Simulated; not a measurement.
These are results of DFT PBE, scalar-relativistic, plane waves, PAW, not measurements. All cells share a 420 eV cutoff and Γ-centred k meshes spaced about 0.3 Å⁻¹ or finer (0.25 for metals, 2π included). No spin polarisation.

These are static total energies at zero pressure.

Two forms of YLu2O4 were relaxed alike.

A.

```cif
data_structure
_symmetry_space_group_name_H-M 'R-3m:H'
_symmetry_Int_Tables_number 166
_cell_length_a 3.7441
_cell_length_b 3.7441
_cell_length_c 26.4541
_cell_angle_alpha 90.000
_cell_angle_beta 90.000
_cell_angle_gamma 120.000
_cell_volume 321.15
loop_
_atom_site_label
_atom_site_type_symbol
_atom_site_symmetry_multiplicity
_atom_site_Wyckoff_symbol
_atom_site_fract_x
_atom_site_fract_y
_atom_site_fract_z
_atom_site_occupancy
Y1 Y 3 a 0.00000 0.00000 0.00000 1
Lu1 Lu 6 c 0.00000 0.00000 0.78463 1
O1 O 6 c 0.33333 0.66667 0.78873 1
O2 O 6 c 0.00000 0.00000 0.70327 1
```

B.

```cif
data_structure
_symmetry_space_group_name_H-M 'Fd-3m:1'
_symmetry_Int_Tables_number 227
_cell_length_a 9.4853
_cell_length_b 9.4853
_cell_length_c 9.4853
_cell_angle_alpha 90.000
_cell_angle_beta 90.000
_cell_angle_gamma 90.000
_cell_volume 853.41
loop_
_atom_site_label
_atom_site_type_symbol
_atom_site_symmetry_multiplicity
_atom_site_Wyckoff_symbol
_atom_site_fract_x
_atom_site_fract_y
_atom_site_fract_z
_atom_site_occupancy
Y1 Y 8 a 0.50000 0.00000 0.50000 1
Lu1 Lu 16 d 0.12500 0.87500 0.37500 1
O1 O 32 e 0.13548 0.86452 0.13548 1
```

Question: Which is lower in energy, and by how much?

Answer: A is lower, by 42 meV/atom. A has space group R-3m (No. 166), 15.3 Å³/atom and no gap on its mesh; B has the spinel type, space group Fd-3m (No. 227), 15.2 Å³/atom and no gap. Counting O atoms around Lu and Y (those within 1.25 times the shortest such distance or 1.15 times the sum of covalent radii, 1.27 where that leaves under three; a plus sign parts nearer from farther groups), A has Y 6, Lu 4+1 and B has Y 4, Lu 6. Both come from trial cells of a structure search.

In R-3m an odd number of electrons in the primitive cell allows no gap without spin; a larger cell or a magnetic state could open one. Cells relaxed within their symmetry can be saddle points.

Run times: of two of the runs behind this (PBE cell relaxation; inputs of 7 to 14 atoms), the shorter needed 1.7 min of wall time and the longer 2 min, on 1 to 4 threads of Arm Neoverse V2. Launch command of the longer: `dft run input.yaml --threads 1 --pin off --max-ram 2560MiB --backend cpu --events-out ev --progress --plain --runs-dir out`. The hosts were shared with other jobs. The program was a development build.
